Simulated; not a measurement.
**Two states of FeBi$_{4}$SeS$_{7}$**

```yaml
crystal:
  lattice:
    - [0.06163, 4.20251, 0.04048]
    - [6.65272, -2.00215, -0.21730]
    - [3.42873, -0.07121, -11.82730]
  atoms:
    - { symbol: Bi, position: [0.12054, 0.22302, 0.07372] }
    - { symbol: Bi, position: [0.92638, 0.76977, 0.91565] }
    - { symbol: Bi, position: [0.30429, 0.60386, 0.35425] }
    - { symbol: Bi, position: [0.70042, 0.30681, 0.67425] }
    - { symbol: Fe, position: [0.97304, 0.98203, 0.51314] }
    - { symbol: S, position: [0.95340, 0.92961, 0.30656] }
    - { symbol: S, position: [0.07360, 0.04009, 0.69238] }
    - { symbol: S, position: [0.26357, 0.53497, 0.83147] }
    - { symbol: S, position: [0.74409, 0.49845, 0.14225] }
    - { symbol: S, position: [0.31881, 0.70818, 0.56088] }
    - { symbol: S, position: [0.63845, 0.27193, 0.44533] }
    - { symbol: S, position: [0.45692, 0.97001, 0.02608] }
    - { symbol: Se, position: [0.44559, 0.91804, 0.72569] }
```

Level: PBE, with U_eff = 5.51 eV on Fe d (all-electron-ortho-atomic projectors); 420 eV; 5×3×2 (shifted by 0, 0.5, 0.5 steps) mesh; cold occupations (width 0.1626 eV); the program, fixed geometry.

State A: Fe5 up (collinear spin). State B: no moments (no spin polarisation).

Question: Compare the two self-consistent states.

Answer: State A is lower by 181.5 meV an atom at zero smearing.

```csv
state,free energy (meV/atom),largest moment in a small sphere (μB),net moment (μB/cell),gap on mesh (eV),pressure (GPa),largest force (eV/Å)
A,0.0,3.54,3.99,metal,3.1,6.30
B,181.4,0.00,0.00,metal,1.6,6.19
```

Origin: a cell with a point defect, so it need not be a known compound. Caveats: another magnetic order, which this cell may not hold, can open a gap; the k mesh is coarse if the cell is a metal; atoms or cell far from equilibrium; wide smearing.

Cost: of two timed runs behind this (inputs of 13 atoms), the shorter took 53 s of wall time and the longer 7.7 min, on 2 threads (processor not recorded). The program was a development build.
